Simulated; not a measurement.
# Structure search: one LiFeCl₄ candidate

Theory: DFT PBE, scalar-relativistic, plane waves, PAW. Cutoff 420 eV, Gaussian smearing, Γ-centred meshes. Cell and atoms relax first on a coarse mesh, the cell is then made exact in the group found at 0.06 to 0.08 Å, and last on a converged mesh; the steps can't lower the symmetry of their start. Collinear spin, starting moments Fe 4.0 μB.

Recipe of this trial structure of LiFeCl₄: random cell by space group and Wyckoff sites (Cmmm, No. 65). Its size is a rough estimate.

```
Li Fe Cl
1.0
     3.33233   -3.67912    0.00000
     3.33233    3.67912    0.00000
     0.00000    0.00000    6.38015
Li Fe Cl
1 1 4
Direct
  0.50000 0.50000 0.00000
  0.50000 0.50000 0.50000
  0.72713 0.27287 0.35252
  0.27287 0.72713 0.35252
  0.27287 0.72713 0.64748
  0.72713 0.27287 0.64748
```

The zero of energy is the elements' standard structures at the same level (Cl₂ as a molecule); no fitted shifts are applied.

Problem. Which structure results?

Solution. The symmetry stays Cmmm (No. 65). The volume per atom grows by 36.7 %, from 26.1 to 35.7 Å³. The shortest distance goes from 1.88 Å (Cl–Cl) to 2.20 Å (Fe–Cl). The end is written in a standard setting, so origin, axes and order of atoms can differ from the start's. Conventional cell: a = 7.388 Å, b = 8.601 Å, c = 6.733 Å. Li is surrounded by 4 Cl at 2.40 Å; Fe has 4 Cl at 2.20 Å; Cl is surrounded by 1 Fe at 2.20 Å and 1 Li at 2.40 Å.

```xyz
6
Lattice="3.6940 -4.3003 0.0000 3.6940 4.3003 0.0000 0.0000 0.0000 6.7327" Properties=species:S:1:pos:R:3 pbc="T T T"
Li    3.6940    0.0000    0.0000
Fe    3.6940    0.0000    3.3663
Cl    5.2552    0.0000    1.8194
Cl    2.1328    0.0000    1.8194
Cl    2.1328    0.0000    4.9133
Cl    5.2552    0.0000    4.9133
```

Problem. How does it come out in energy, and is it a metal?

Solution. The energy over the elements is −1.022 eV/atom and the gap on the 6×6×6 mesh of the 6-atom cell is 0.26 eV. The net moment per atom is 0.50 μB. The moment by site is Fe 2.6 μB.

The last run used collinear spin and Gaussian smearing of 0.01 eV. No dispersion correction is applied, so the spacing and binding between layers, chains or molecules are poorly described. Kohn–Sham gaps at this level usually fall short of measured ones. No Hubbard U is applied to the 3d shell of Fe. The magnetic state reached may not be the lowest. Small gaps are read on the mesh alone, and bands can cross between its points. A structure relaxed within its symmetry needn't be a true minimum. Another cell of the same search, in R3m, lies 100 meV/atom lower, so this cell isn't the stable form at this level. Site moments count only spheres around the atoms; the net moment includes the space between them.

Run times: 4 of the runs behind this (PBE cell relaxation; inputs of 6 atoms) needed 15 s to 4.8 min of wall time each, on one thread of AMD EPYC 9R45 (Zen 5). Launch command: `dft run input.yaml --threads 1 --pin off --max-ram 2560MiB --backend cpu --events-out ev --progress --plain --runs-dir out`. The hosts were shared, so the times are rough. The program was a development build.
